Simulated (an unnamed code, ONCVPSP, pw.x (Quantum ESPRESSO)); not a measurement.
**pw.x on sc O: one setting changed**

Potential: optimised norm-conserving Vanderbilt (ONCV), ONCVPSP 4.0.1, PBEsol; core [He], reference 2s2 2p4; waves: 2s: rc 0.70 bohr, ncon 4, nbas 9, qcut 10.5 1/bohr, local; 2p: rc 2.05 bohr, ncon 4, nbas 8, qcut 5.2 1/bohr, 2 projectors, debl 3.2 Ha; d scattering state at 0.02 Ha: rc 1.70 bohr, ncon 4, nbas 8, qcut 5.1 1/bohr, 1 projector; local part: the s channel; core correction: Teter function, fcfact 2.25, rcfact 1.62.

The reference run (k-mesh 17³, cutoffs 125/500 Ry, Fermi–Dirac 0.01 Ry, mixing_beta 0.4, conv_thr 1e-9, no spin) gives 0.87 GPa at 7.565 Å³/atom, where all-electron LAPW gives 0.20 GPa. This run, with its own iteration cap, changes ecutwfc (ecutrho with it) to 8, a wrong or extreme entry chosen on purpose.

```
&control
  calculation='scf', prefix='x', pseudo_dir='./', outdir='./tmp', tstress=.true., disk_io='none'
/
&system
  ibrav=0, nat=1, ntyp=1, ecutwfc=8, ecutrho=32, nbnd=10,
  occupations='smearing', smearing='fd', degauss=0.01
/
&electrons
  conv_thr=1e-09, mixing_beta=0.4, electron_maxstep=70
/
ATOMIC_SPECIES
O 1.0 O.UPF
CELL_PARAMETERS angstrom
  1.96307237 0.00000000 0.00000000
  0.00000000 1.96307237 0.00000000
  0.00000000 0.00000000 1.96307237
ATOMIC_POSITIONS crystal
O 0.0000 0.0000 0.0000
K_POINTS automatic
17 17 17 0 0 0
```

```bash
pw.x < O.scf.in > O.scf.out
```

How does the run end?

It stops with "cdiaghg: S matrix not positive definite". For a norm-conserving file S is the identity; the message here most likely means that the Davidson subspace became linearly dependent in so small a basis.

```
Message from routine setup:
     using ibrav=0 with symmetry is DISCOURAGED, use correct ibrav instead
     lattice parameter (alat)  =       3.7097  a.u.
     unit-cell volume          =      51.0512 (a.u.)^3
     number of electrons       =         6.00
     number of Kohn-Sham states=           10
     kinetic-energy cutoff     =       8.0000  Ry
     charge density cutoff     =      32.0000  Ry
     scf convergence threshold =      1.0E-09
     Exchange-correlation= PBESOL
     number of k points=   165  Fermi-Dirac smearing, width (Ry)=  0.0100
     negative rho (up, down):  1.315E-02 0.000E+00
     iteration #  1     ecut=     8.00 Ry     beta= 0.40
     Error in routine cdiaghg (40):
     S matrix not positive definite
```

The run took about 0.7 s on one core of a shared host (Intel(R) Xeon(R) Platinum 8375C CPU @ 2.90GHz, 96 threads, 744 GiB, load 32).

Quantum ESPRESSO was version 7.5.
